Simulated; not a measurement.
# Two states of K$_{6}$Tl$_{2}$NiPd$_{5}$O$_{2}$

```yaml
crystal:
  lattice:
    - [7.30696, -0.07441, -0.03239]
    - [-2.64890, 7.55232, -0.05233]
    - [-1.88094, -1.35619, 7.62459]
  atoms:
    - { symbol: Tl, position: [0.00040, 0.62208, 0.67036] }
    - { symbol: Tl, position: [0.95387, 0.36047, 0.30448] }
    - { symbol: Pd, position: [0.31846, 0.68339, 0.96526] }
    - { symbol: Pd, position: [0.69744, 0.33329, 0.05220] }
    - { symbol: Pd, position: [0.22599, 0.69245, 0.45311] }
    - { symbol: Ni, position: [0.79029, 0.32004, 0.56540] }
    - { symbol: Pd, position: [0.83269, 0.82100, 0.70822] }
    - { symbol: Pd, position: [0.19949, 0.18973, 0.29870] }
    - { symbol: O, position: [0.23442, 0.13087, 0.67926] }
    - { symbol: O, position: [0.76428, 0.87700, 0.33130] }
    - { symbol: K, position: [0.52169, 0.99770, 0.75943] }
    - { symbol: K, position: [0.49453, 0.02347, 0.23338] }
    - { symbol: K, position: [0.95707, 0.75028, 0.09418] }
    - { symbol: K, position: [0.07462, 0.26467, 0.90822] }
    - { symbol: K, position: [0.46253, 0.45633, 0.69217] }
    - { symbol: K, position: [0.52824, 0.53375, 0.29593] }
```

Method: PBE; PAW, plane waves to 420 eV, 3×3×3 (shifted by 0, 0, 0.5 steps) mesh, methfessel-paxton occupations (width 0.0294 eV), atoms fixed. The cell carries a charge of +2 e on a uniform background.

State A: O9 up, O10 down (collinear spin). State B: O9 up, O10 up (collinear spin).

**Question.** Compare the two self-consistent states.

**Answer.** State B is lower by 1.2 meV an atom at zero smearing. So small a gap isn't resolved on this mesh where a state is a metal.

```json
{"state": "A", "free energy (meV/atom)": "1.2", "largest moment in a small sphere (μB)": "0.81", "net moment (μB/cell)": "0.15", "gap on mesh (eV)": "metal", "pressure (GPa)": "n/a", "largest force (eV/Å)": "3.91"}
{"state": "B", "free energy (meV/atom)": "0.0", "largest moment in a small sphere (μB)": "0.77", "net moment (μB/cell)": "1.33", "gap on mesh (eV)": "metal", "pressure (GPa)": "n/a", "largest force (eV/Å)": "3.89"}
```

Origin: a cell with a point defect, so it need not be a known compound. Caveats: semilocal functionals often miss the gap of such magnets; the k mesh is coarse if the cell is a metal; atoms or cell far from equilibrium; charged cell with a uniform background.

Cost: of two timed runs behind this (inputs of 16 atoms), the shorter needed 2.8 min of wall time and the longer 3 min, on 2 threads (processor not recorded). The program was a development build.
